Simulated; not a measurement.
**Transmission past a defect: Ta wire along [111], 3 atoms a period, Co in place of one Ta**

Aim: how much does this defect scatter, and at which energies?

Method: DFT PBE, plane waves, PAW; relaxation of a wire's period, in the first sound run; inputs show where later runs differ.

## Step 1: Starting point

The cell holds 3 atoms: 3 Ta. Its edges and angles: a = 9.148 Å, b = 9.511 Å, c = 2.875 Å, α = 90.0°, β = 90.0°, γ = 90.0°. Vacuum lies along a and b. The structure's axis is c.

## Step 2: Relaxation of atoms and period

Band widths follow the bond lengths, so the wire is relaxed first. The atoms and the third cell vector are free; the box across stays fixed as vacuum. A Fermi-Dirac smearing is set since the result may be a metal. The pressure printed is a third of the stress's trace over the whole box, vacuum included; only the stress along the axis is relaxed.

input.yaml reads:

```yaml
crystal:
  lattice:
    - [9.148, 0.0, 0.0]
    - [0.0, 9.511, 0.0]
    - [0.0, 0.0, 2.8752043406]
  atoms:
    - { symbol: Ta, position: [0.371665938, 0.357480812, 0.0] }
    - { symbol: Ta, position: [0.371665938, 0.642494864, 0.333333333] }
    - { symbol: Ta, position: [0.628289737, 0.499987838, 0.666666667] }
kpoints:
  mp_grid: { grid: [1, 1, 28] }
scf:
  occupations: { method: fermi_dirac, width: 0.05 }
hamiltonian:
  xc: pbe
relax:
  cell: { fix: [a, b, alpha, beta, gamma] }
  max_steps: 60
```

Launch:

```sh
> dft run input.yaml --threads 4 --pin off --max-ram 16384MiB --backend cpu --events-out ev --progress --plain --runs-dir out
```

Numbers of over 12 decimals in the logs are rounded to 6 here.

The program printed:

```text
Engine: dft, aarch64-unknown-linux-gnu
Pseudopotentials: kind: paw
Pseudopotential: Ta, paw, valence charge 13, recommended cutoff 420 eV (normal), Ta.paw
Functional definition: PBE
  parameter kappa = 0.804
  parameter beta = 0.066725
  exchange = pbe_x(kappa = kappa, mu = beta*pi^2/3)
  correlation = pbe_c(beta = beta)
Crystal: 3 atoms, lattice volume = 250.162 Å³
Basis set: ecut = 420 eV, 4893 PW (Γ), exchange–correlation on 128×128×40 points (8 copies of the dense FFT grid, shifted against one another)
Bands: 24, of which v1, the nominal top of the filled ones, is band 20 counted from 1 (19 counted from 0)
Symmetry: 2 space group operations
Space group: P2 (ITA 3), of the structure as read, at distance tolerance 6.3e-5 Å
k-points: 15 of 28
Non-local potential: Ta, projectors of the file, l = 0: 3, l = 1: 2, l = 2: 2, l = 3: 1
PAW form: soft (Blöchl's): semilocal exchange-correlation on the pseudo side does not see the compensation charge
PAW one-centre angular grid: Ta, 590 points (default); XC on 64 Gauss nodes
Initial density: superposition of atomic densities (neutral atoms: chi_scale 0, normalization atom), corrected by the library's trained network
Initial wavefunctions: pseudopotential atomic-orbital guess
Functional: x = pbe(κ = 0.804, μ = 0.219515), c = pbe(β = 0.066725)
SCF iter   1: F=—  HF=-29787.942433 eV  |F-HF|=—  |Δ(HF+E_count)|=         —  Δρ=7.38e-3  dr2=3.55e-1  ethr=1.77e-3  ⟨swp⟩=6.5  Hψ=1601  notcnv=0
preconditioner: auto → LDOS  [metal: Δε(μ)=0.005 eV  Ē_g=2.399 eV  σ=0.050 eV  W_gap=0.02  n_scr=26 (ndim 8)  ℏωp=9.1 eV  f_vac=0.516  D(μ)=5.44/eV (n_scr^D=26)  β→1.0]
SCF iter   2: F=—  HF=-29787.889554 eV  |F-HF|=—  |Δ(HF+E_count)|=   5.29e-2  Δρ=4.63e-3  dr2=7.45e-2  ethr=9.11e-4  ⟨swp⟩=3.0  Hψ=668  notcnv=0
SCF iter   3: F=—  HF=-29787.881499 eV  |F-HF|=—  |Δ(HF+E_count)|=   8.06e-3  Δρ=9.50e-4  dr2=1.43e-2  ethr=1.91e-4  ⟨swp⟩=2.6  Hψ=549  notcnv=0
SCF iter   4: F=—  HF=-29787.880303 eV  |F-HF|=—  |Δ(HF+E_count)|=   1.20e-3  Δρ=5.69e-4  dr2=1.65e-3  ethr=3.66e-5  ⟨swp⟩=2.1  Hψ=495  notcnv=0
SCF iter   5: F=—  HF=-29787.879953 eV  |F-HF|=—  |Δ(HF+E_count)|=   3.50e-4  Δρ=1.48e-4  dr2=1.06e-4  ethr=4.22e-6  ⟨swp⟩=2.1  Hψ=538  notcnv=0
SCF iter   6: F=—  HF=-29787.879995 eV  |F-HF|=—  |Δ(HF+E_count)|=   4.27e-5  Δρ=5.19e-5  dr2=1.05e-5  ethr=2.72e-7  ⟨swp⟩=2.0  Hψ=484  notcnv=0
SCF iter   7: F=—  HF=-29787.880089 eV  |F-HF|=—  |Δ(HF+E_count)|=   9.38e-5  Δρ=1.37e-5  dr2=6.30e-7  ethr=2.70e-8  ⟨swp⟩=2.0  Hψ=489  notcnv=0
SCF iter   8: F=—  HF=-29787.880090 eV  |F-HF|=—  |Δ(HF+E_count)|=   6.57e-7  Δρ=5.14e-6  dr2=1.53e-7  ethr=2.56e-10  ⟨swp⟩=5.7  Hψ=1458  notcnv=0
SCF iter   9: F=-29787.880090 eV  HF=-29787.880090 eV  |F-HF|=2.91e-9  |Δ(HF+E_count)|=   1.37e-8  Δρ=1.38e-6  dr2=8.66e-9  ethr=2.56e-10  ⟨swp⟩=4.7  Hψ=1245  notcnv=0
SCF 1 converged in 9 iterations: F = -29787.880090 eV  dr2 = 8.66e-9
  greatest PAW one-centre occupation: 0.999 electrons in one spin orbital (limit 2), on the Ta atom at site 2 (counted from 0), in its partial waves of l = 0
relax step   1: F+E_penalty+E_count = -29787.88008995 eV  Δ(F+E_penalty+E_count) = +0.000e0 eV  max|allowed force component| = 3.226e0 eV/Å  Δτ_max = 0.0000 Å  P = -5.803 GPa  Ω = 250.162 Å³  fix = [a, b, alpha, beta, gamma]  reactions: a -4.798, b -4.707 GPa; alpha -0.005 GPa/rad  (9 SCF iters, dr2 threshold 1.00e-7 eV, accepted)
Crystal: 3 atoms, lattice volume = 244.646 Å³
Basis set: ecut = 420 eV, 4789 PW (Γ), exchange–correlation on 128×128×40 points (8 copies of the dense FFT grid, shifted against one another)
Initial density: handed on by an earlier stage of this run
Initial wavefunctions: those handed on with the density
SCF iter   1: F=—  HF=-29789.523942 eV  |F-HF|=—  |Δ(HF+E_count)|=         —  Δρ=1.86e-2  dr2=2.14e0  ethr=3.10e-3  ⟨swp⟩=10.1  Hψ=2158  notcnv=0
preconditioner: auto → LDOS  [metal: Δε(μ)=0.031 eV  Ē_g=3.105 eV  σ=0.050 eV  W_gap=0.15  n_scr=26 (ndim 8)  ℏωp=9.2 eV  f_vac=0.564  D(μ)=5.08/eV (n_scr^D=24)  β→1.0]
SCF iter   2: F=—  HF=-29789.703323 eV  |F-HF|=—  |Δ(HF+E_count)|=   1.79e-1  Δρ=1.75e-2  dr2=3.24e0  ethr=3.10e-3  ⟨swp⟩=4.0  Hψ=899  notcnv=0
SCF iter   3: F=—  HF=-29789.144353 eV  |F-HF|=—  |Δ(HF+E_count)|=   5.59e-1  Δρ=2.24e-3  dr2=1.50e-2  ethr=3.10e-3  ⟨swp⟩=3.1  Hψ=658  notcnv=0
SCF iter   4: F=—  HF=-29789.148467 eV  |F-HF|=—  |Δ(HF+E_count)|=   4.11e-3  Δρ=6.03e-4  dr2=9.77e-4  ethr=3.85e-5  ⟨swp⟩=2.7  Hψ=853  notcnv=0
SCF iter   5: F=—  HF=-29789.149228 eV  |F-HF|=—  |Δ(HF+E_count)|=   7.60e-4  Δρ=1.99e-4  dr2=2.27e-4  ethr=2.50e-6  ⟨swp⟩=2.6  Hψ=645  notcnv=0
SCF iter   6: F=—  HF=-29789.149352 eV  |F-HF|=—  |Δ(HF+E_count)|=   1.24e-4  Δρ=4.45e-5  dr2=1.44e-5  ethr=5.81e-7  ⟨swp⟩=2.0  Hψ=477  notcnv=0
SCF iter   7: F=—  HF=-29789.149356 eV  |F-HF|=—  |Δ(HF+E_count)|=   4.84e-6  Δρ=2.13e-5  dr2=3.21e-6  ethr=3.70e-8  ⟨swp⟩=2.1  Hψ=506  notcnv=0
SCF iter   8: F=-29789.149356 eV  HF=-29789.149356 eV  |F-HF|=8.99e-8  |Δ(HF+E_count)|=   2.78e-7  Δρ=5.94e-6  dr2=2.97e-7  ethr=7.69e-10  ⟨swp⟩=4.1  Hψ=1583  notcnv=0
SCF 2 converged in 8 iterations: F = -29789.149356 eV  dr2 = 2.97e-7
  greatest PAW one-centre occupation: 1.000 electrons in one spin orbital (limit 2), on the Ta atom at site 2 (counted from 0), in its partial waves of l = 0
relax step   2: F+E_penalty+E_count = -29789.14935601 eV  Δ(F+E_penalty+E_count) = -1.269e0 eV  max|allowed force component| = 1.314e-1 eV/Å  Δτ_max = 0.1939 Å  P = -0.422 GPa  Ω = 244.646 Å³  energy of the carried Pulay correction = +3.432e-4 eV  fix = [a, b, alpha, beta, gamma]  reactions: a +0.278, b +0.205 GPa; alpha -0.030 GPa/rad  (8 SCF iters, dr2 threshold 3.00e-7 eV, accepted)
Crystal: 3 atoms, lattice volume = 237.925 Å³
Basis set: ecut = 420 eV, 4665 PW (Γ), exchange–correlation on 128×128×40 points (8 copies of the dense FFT grid, shifted against one another)
iter 1 solved again at ethr=1.14e-4 eV; its pass at ethr=3.10e-3 eV (dr2=4.44e-2 eV) is discarded
SCF iter   1: F=—  HF=-29789.225366 eV  |F-HF|=—  |Δ(HF+E_count)|=         —  Δρ=4.12e-3  dr2=4.70e-2  ethr=1.14e-4  ⟨swp⟩=1.8  Hψ=2511  notcnv=0
preconditioner: auto → LDOS  [metal: Δε(μ)=0.041 eV  Ē_g=2.904 eV  σ=0.050 eV  W_gap=0.20  n_scr=26 (ndim 8)  ℏωp=9.3 eV  f_vac=0.552  D(μ)=6.25/eV (n_scr^D=36)  β→1.0]
SCF iter   2: F=—  HF=-29789.219108 eV  |F-HF|=—  |Δ(HF+E_count)|=   6.26e-3  Δρ=2.62e-3  dr2=3.65e-2  ethr=1.14e-4  ⟨swp⟩=2.5  Hψ=665  notcnv=0
SCF iter   3: F=—  HF=-29789.211580 eV  |F-HF|=—  |Δ(HF+E_count)|=   7.53e-3  Δρ=6.49e-4  dr2=2.18e-3  ethr=9.36e-5  ⟨swp⟩=2.4  Hψ=610  notcnv=0
SCF iter   4: F=—  HF=-29789.211223 eV  |F-HF|=—  |Δ(HF+E_count)|=   3.57e-4  Δρ=1.95e-4  dr2=5.51e-4  ethr=5.60e-6  ⟨swp⟩=2.1  Hψ=604  notcnv=0
SCF iter   5: F=—  HF=-29789.211167 eV  |F-HF|=—  |Δ(HF+E_count)|=   5.55e-5  Δρ=7.29e-5  dr2=6.74e-5  ethr=1.41e-6  ⟨swp⟩=1.7  Hψ=400  notcnv=0
SCF iter   6: F=—  HF=-29789.211247 eV  |F-HF|=—  |Δ(HF+E_count)|=   7.94e-5  Δρ=2.23e-5  dr2=3.94e-6  ethr=1.73e-7  ⟨swp⟩=2.0  Hψ=478  notcnv=0
SCF iter   7: F=—  HF=-29789.211247 eV  |F-HF|=—  |Δ(HF+E_count)|=   1.23e-7  Δρ=8.10e-6  dr2=4.04e-7  ethr=1.01e-8  ⟨swp⟩=2.0  Hψ=478  notcnv=0
SCF iter   8: F=-29789.211247 eV  HF=-29789.211247 eV  |F-HF|=3.69e-9  |Δ(HF+E_count)|=   7.31e-8  Δρ=2.41e-6  dr2=2.59e-8  ethr=7.69e-10  ⟨swp⟩=5.3  Hψ=1391  notcnv=0
SCF 3 converged in 8 iterations: F = -29789.211247 eV  dr2 = 2.59e-8
relax step   3: F+E_penalty+E_count = -29789.21124664 eV  Δ(F+E_penalty+E_count) = -6.189e-2 eV  max|allowed force component| = 6.089e-2 eV/Å  Δτ_max = 0.0282 Å  P = -0.310 GPa  Ω = 237.925 Å³  energy of the carried Pulay correction = +7.718e-4 eV  fix = [a, b, alpha, beta, gamma]  reactions: a +0.027, b +0.017 GPa; alpha -0.039 GPa/rad  (8 SCF iters, dr2 threshold 3.00e-7 eV, accepted)
[...]
relax step   4: F+E_penalty+E_count = -29789.21618471 eV  Δ(F+E_penalty+E_count) = -4.938e-3 eV  max|allowed force component| = 7.516e-2 eV/Å  Δτ_max = 0.0148 Å  P = +0.438 GPa  Ω = 231.720 Å³  energy of the carried Pulay correction = +1.178e-3 eV  fix = [a, b, alpha, beta, gamma]  reactions: a +0.246, b +0.208 GPa; alpha -0.085 GPa/rad  (7 SCF iters, dr2 threshold 3.00e-7 eV, accepted)
[...]
relax step   5: F+E_penalty+E_count = -29789.22224247 eV  Δ(F+E_penalty+E_count) = -6.058e-3 eV  max|allowed force component| = 1.465e-2 eV/Å  Δτ_max = 0.0111 Å  P = +0.055 GPa  Ω = 234.578 Å³  energy of the carried Pulay correction = +9.898e-4 eV  fix = [a, b, alpha, beta, gamma]  reactions: a +0.115, b +0.130 GPa; alpha -0.029 GPa/rad  (7 SCF iters, dr2 threshold 3.00e-7 eV, accepted)
[...]
relax step   6: F+E_penalty+E_count = -29789.22233303 eV  Δ(F+E_penalty+E_count) = -9.056e-5 eV  max|allowed force component| = 1.476e-2 eV/Å  Δτ_max = 0.0085 Å  P = +0.065 GPa  Ω = 234.348 Å³  energy of the carried Pulay correction = +1.005e-3 eV  fix = [a, b, alpha, beta, gamma]  reactions: a +0.128, b +0.095 GPa; alpha -0.078 GPa/rad  (7 SCF iters, dr2 threshold 1.64e-8 eV, accepted)
[...]
relax step   7: F+E_penalty+E_count = -29789.22239549 eV  Δ(F+E_penalty+E_count) = -6.245e-5 eV  max|allowed force component| = 9.179e-3 eV/Å  Δτ_max = 0.0056 Å  P = +0.080 GPa  Ω = 234.274 Å³  energy of the carried Pulay correction = +1.010e-3 eV  fix = [a, b, alpha, beta, gamma]  reactions: a +0.132, b +0.110 GPa; alpha -0.038 GPa/rad  (7 SCF iters, dr2 threshold 1.36e-8 eV, accepted)
Basis set: ecut = 420 eV, 4613 PW (Γ), exchange–correlation on 128×128×36 points (8 copies of the dense FFT grid, shifted against one another)
Initial wavefunctions: pseudopotential atomic-orbital guess (no wavefunctions were taken with the density)
iter 1 solved again at ethr=2.94e-7 eV; its pass at ethr=3.10e-3 eV (dr2=1.15e-4 eV) is discarded
SCF iter   1: F=—  HF=-29789.221583 eV  |F-HF|=—  |Δ(HF+E_count)|=         —  Δρ=4.42e-5  dr2=4.92e-7  ethr=2.94e-7  ⟨swp⟩=4.3  Hψ=2835  notcnv=0
preconditioner: auto → LDOS  [metal: Δε(μ)=0.014 eV  Ē_g=2.933 eV  σ=0.050 eV  W_gap=0.07  n_scr=26 (ndim 8)  ℏωp=9.4 eV  f_vac=0.553  D(μ)=6.48/eV (n_scr^D=36)  β→1.0]
SCF iter   2: F=—  HF=-29789.221737 eV  |F-HF|=—  |Δ(HF+E_count)|=   1.55e-4  Δρ=3.43e-6  dr2=2.06e-8  ethr=1.26e-9  ⟨swp⟩=2.8  Hψ=743  notcnv=0
SCF iter   3: F=—  HF=-29789.221737 eV  |F-HF|=—  |Δ(HF+E_count)|=   6.18e-9  Δρ=1.10e-6  dr2=7.99e-9  ethr=5.27e-11  ⟨swp⟩=2.9  Hψ=783  notcnv=0
SCF iter   4: F=—  HF=-29789.221737 eV  |F-HF|=—  |Δ(HF+E_count)|=   1.39e-9  Δρ=2.85e-7  dr2=5.48e-10  ethr=2.05e-11  ⟨swp⟩=2.3  Hψ=597  notcnv=0
SCF iter   5: F=—  HF=-29789.221737 eV  |F-HF|=—  |Δ(HF+E_count)|=  6.91e-11  Δρ=8.48e-8  dr2=3.93e-11  ethr=1.40e-12  ⟨swp⟩=2.7  Hψ=625  notcnv=0
SCF iter   6: F=-29789.221737 eV  HF=-29789.221737 eV  |F-HF|=2.18e-11  |Δ(HF+E_count)|=  7.28e-12  Δρ=2.91e-8  dr2=9.63e-12  ethr=1.00e-12  ⟨swp⟩=6.6  Hψ=1704  notcnv=0
SCF 8 converged in 6 iterations: F = -29789.221737 eV  dr2 = 9.63e-12
relax step   8: F+E_penalty+E_count = -29789.22173740 eV  Δ(F+E_penalty+E_count) = +6.581e-4 eV  max|allowed force component| = 9.181e-3 eV/Å  Δτ_max = 0.0000 Å  P = +0.078 GPa  Ω = 234.274 Å³  fix = [a, b, alpha, beta, gamma]  reactions: a +0.131, b +0.109 GPa; alpha -0.038 GPa/rad  stress off target by 6.42e-3 GPa on what of the cell is left free  SCF on the basis re-selected at this cell (its energy is not comparable with the rows above)  (6 SCF iters)
basis re-selected at this cell: Δ(F+E_penalty+E_count) = +6.581e-4 eV, ΔP = -0.002 GPa vs the last step (what re-selecting the basis moved, of the pressure what is left beyond the Pulay correction that the steps carried, after the strain that the cell walked since its last selection, with what the two solves' SCF thresholds leave and, on support functions, any second-order correction that the steps lacked; it is no measure of the basis error at this ecutwfc). The dense FFT grid was sized anew with the basis: this SCF ran on 64×64×18 points, the steps before it on 64×64×20, so part of this shift can come from that change (see relax.cell in the input reference). [rest of the remark cut]
SCF converged after 6 iterations
Free energy (F): -29789.221737 eV
Harris-Foulkes:  -29789.221737 eV  (|F-HF|=2.18e-11)
Internal energy: -29789.170788 eV  (E = F + TS)
E sigma→0 (E₀):  -29789.196263 eV
Entropy (-TS):   -0.050949 eV (-16.983 meV/atom)
Fermi energy:    1.625983 eV
--- Per-component energies (eV) ---
  E_band       = -981.469581
  E_kinetic    = 1093.932873
  E_local      = -9510.138169  (includes V_loc(G=0)·N_el)
  E_nonlocal   = 50.996209
  E_hartree    = 4162.985182
  E_xc         = -648.894578
  E_vxc        = -603.419615  (∫ρ·V_xc dr)
  E_paw        = -25190.490402  (= ΣΔE_a)
  E_vpaw       = -338.811426  (= ΣTr[D̂ρ^β])
  E_aug_tail   = 0.000462  (compensation charges beyond the density's cutoff)
  E_ewald      = 252.437635
  E_smearing   = -0.050949  (= −TS)
  E_closure    = 0.000000  (closes the sum)
  Σ components = -29789.221737   (vs F -29789.221737, Δ=0.00e0)
--- Forces (eV/Å), atoms counted from 1 ---
  atom   1  Ta    -0.00311859     0.00473978     0.00918078
  atom   2  Ta    -0.00311859    -0.00473978    -0.00918078
  atom   3  Ta     0.00623482    -0.00000000    -0.00000000
  max |Σ_I F_I| component: 2.35e-6 eV/Å
--- Stress (GPa, compression-positive) ---
        0.131337      -0.000000      -0.000000
       -0.000000       0.109416       0.037955
       -0.000000       0.037955      -0.006425
  P = ⅓ Tr σ = 0.0781 GPa (0.781 kbar)
--- Relaxed structure (7 steps of the walk, 7 accepted, 1 SCFs on fresh bases) ---
  F+E_penalty+E_count = -29789.22173740 eV   max|allowed force component| = 9.181e-3 eV/Å   (the final SCF, on the basis selected at the relaxed cell)
  cell:  # Å, volume = 234.2736 Å³
    - [9.148, 0.0, 0.0]
    - [0.0, 9.511, 0]
    - [0.0, 0, 2.692594]
  atoms:
    - { symbol: Ta, position: [0.380367, 0.371990, 0.000880027] }
    - { symbol: Ta, position: [0.380367, 0.627985, 0.332453] }
    - { symbol: Ta, position: [0.610887, 0.499988, 0.666667] }
```

Run time: 14 s. Hardware: 4 threads of Arm Neoverse V2, shared host; peak memory 0.51 GiB; 51 s of CPU time.

The steps of the relaxation:

| step | energy less that of the first step (eV) | largest force component (eV/Å) | pressure (GPa) | volume (Å³) |
| --- | --- | --- | --- | --- |
| 1 | 0.0000 | 3.2258 | -5.80 | 250.16 |
| 2 | -1.2693 | 0.1314 | -0.42 | 244.65 |
| 3 | -1.3312 | 0.0609 | -0.31 | 237.93 |
| 4 | -1.3361 | 0.0752 | 0.44 | 231.72 |
| 5 | -1.3422 | 0.0147 | 0.05 | 234.58 |
| 6 | -1.3422 | 0.0148 | 0.06 | 234.35 |
| 7 | -1.3423 | 0.0092 | 0.08 | 234.27 |
| 8* | -1.3416 | 0.0092 | 0.08 | 234.27 |

Relaxation steps marked * repeat the geometry before them on a plane-wave basis chosen anew for their cell, so energy and pressure can jump there.

The run keeps the 2 symmetry operations that it works with, so distortions that break them were not tested.

```
cell as run  before  after  change
      c (Å)   2.875  2.693  -6.4 %
```

The atoms that moved most (Å, along periodic axes as changes of fractional coordinates times the final cell, across vacuum about the mean position):

| atom | dx | dy | dz | length |
| --- | --- | --- | --- | --- |
| Ta1 | 0.080 | 0.138 | 0.002 | 0.159 |
| Ta2 | 0.080 | -0.138 | -0.002 | 0.159 |
| Ta3 | -0.159 | 0.000 | 0.000 | 0.159 |

The relaxed structure:

```cif
data_structure
_symmetry_space_group_name_H-M 'P 1'
_symmetry_Int_Tables_number 1
_cell_length_a 9.1480
_cell_length_b 9.5110
_cell_length_c 2.6926
_cell_angle_alpha 90.000
_cell_angle_beta 90.000
_cell_angle_gamma 90.000
_cell_volume 234.27
loop_
_atom_site_label
_atom_site_type_symbol
_atom_site_fract_x
_atom_site_fract_y
_atom_site_fract_z
_atom_site_occupancy
Ta1 Ta 0.38037 0.37199 0.00088 1
Ta2 Ta 0.38037 0.62799 0.33245 1
Ta3 Ta 0.61089 0.49999 0.66667 1
```

This step gave:

```
energy at zero smearing    : -29789.1963 eV
cell length along the wire : 2.693 Å
```

The cell's length comes to 2.693 Å with spin left out.

[end of part 1 of 4]

[Logs are printed without paths, hosts, clocks, repeated set-up lines and the standing remarks that a program may print on its own settings, such as how far it seeks lower states.]

[Hosts, paths, dates, database ids (printed as entryN), source tags and the programs' standing remarks are cut or masked in the printed files.]
